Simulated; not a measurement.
**Pt started on a W site in 2H monolayer WTe2, 12 atoms, charge 0**

A calculation with the program (PAW, plane waves); the settings stand in the input.

Input file:

```yaml
accuracy: low
crystal:
  lattice:
    - [6.991118, 0.000000, 0.000000]
    - [-3.495558, 6.054486, 0.000000]
    - [0.000000, 0.000000, 18.000000]
  atoms:
    - { symbol: Pt, position: [0.172573, 0.331817, 0.501428] }
    - { symbol: W, position: [0.161330, 0.829964, 0.500450] }
    - { symbol: W, position: [0.677264, 0.344915, 0.496145] }
    - { symbol: W, position: [0.668695, 0.836057, 0.500514] }
    - { symbol: Te, position: [0.321479, 0.159176, 0.601772] }
    - { symbol: Te, position: [0.326031, 0.669396, 0.599767] }
    - { symbol: Te, position: [0.843709, 0.170090, 0.598101] }
    - { symbol: Te, position: [0.832924, 0.659442, 0.602288] }
    - { symbol: Te, position: [0.332689, 0.155713, 0.401112] }
    - { symbol: Te, position: [0.324472, 0.664517, 0.399127] }
    - { symbol: Te, position: [0.837569, 0.170397, 0.401165] }
    - { symbol: Te, position: [0.829963, 0.656067, 0.398585] }
kpoints:
  mp_grid: { grid: [2, 2, 1] }
hamiltonian:
  xc: pbesol
  dispersion: d3bjatm
scf:
  occupations: { method: fermi_dirac, width: 0.01 }
  max_iter: 100
  mixing: { beta: 1.5 }
output:
  forces: true
  eigenvalues: true
  stress: true
```

Launch command:

```sh
dft run in.yaml --threads 7 --pin off --max-ram 13300MiB --runs-dir r --events-out ev --progress --plain
```

The output:

```
Error: invalid value for `scf.mixing.beta`: must be finite and in (0, 1]; got 1.5
```

The program refused the input.
